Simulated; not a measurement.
**Lu3AlAs4: which arrangement of Lu and Al?**

All numbers below come from DFT PBE, scalar-relativistic, plane waves, PAW. All cells share a 420 eV cutoff and Γ-centred k meshes spaced at most about 0.3 Å⁻¹ (about 0.25 or finer for metals, 2π included). No spin polarisation.

Temperature and zero-point effects are left out. Each row is a relaxed arrangement of Lu and Al on shared sites of the rock salt type. The column n gives the unlike atoms among the 12 nearest shared sites, averaged over those sites; energies count from the lowest row.

```
row       space group    source  atoms  n (of 12)  V (Å³/atom)  gap on mesh (eV)  ΔE (meV/atom)
  1     Pmm2 (No. 25)  invented      8       4.00        22.55                 0            0.0
  2     Cmmm (No. 65)  invented      8       5.00        22.21                 0              ?
  3  I4/mmm (No. 139)  invented      8       6.00        22.42                 0           21.8
```

The cell of row 2:

```
CELL_PARAMETERS angstrom
3.95857 -5.67757 0.00000
3.95857 5.67757 0.00000
0.00000 0.00000 3.95312
ATOMIC_POSITIONS crystal
Lu 0.50000 0.00000 0.00000
Lu 0.50000 0.50000 0.50000
Lu 0.00000 0.50000 0.00000
Al 0.00000 0.00000 0.50000
As 0.22999 0.22999 0.00000
As 0.24673 0.75327 0.50000
As 0.77001 0.77001 0.00000
As 0.75327 0.24673 0.50000
```

**Question.** Take rows 1 and 3 to fix a model with nearest pairs alone, and estimate the missing value.

**Answer.** The slope is (21.8 − 0.0)/(6.00 − 4.00) = 10.9 meV/atom for each unlike neighbour. At n = 5.00 that gives 0.0 + (10.9) × (5.00 − 4.00) = 10.9 meV/atom. The computed value is 13.6 meV/atom, so the model is off by -2.7. For this one row the model comes near; strain from unlike sizes and farther pairs are left out.

The k mesh leaves some 4 meV/atom of noise in the energy of each metallic cell. The one arrangement computed on the caesium chloride type lies 146 meV/atom higher than the lowest row. Only small cells were tried; in real samples the shared sites are often disordered. Some types were kept out of the candidates beforehand, so the set may lack a known form.
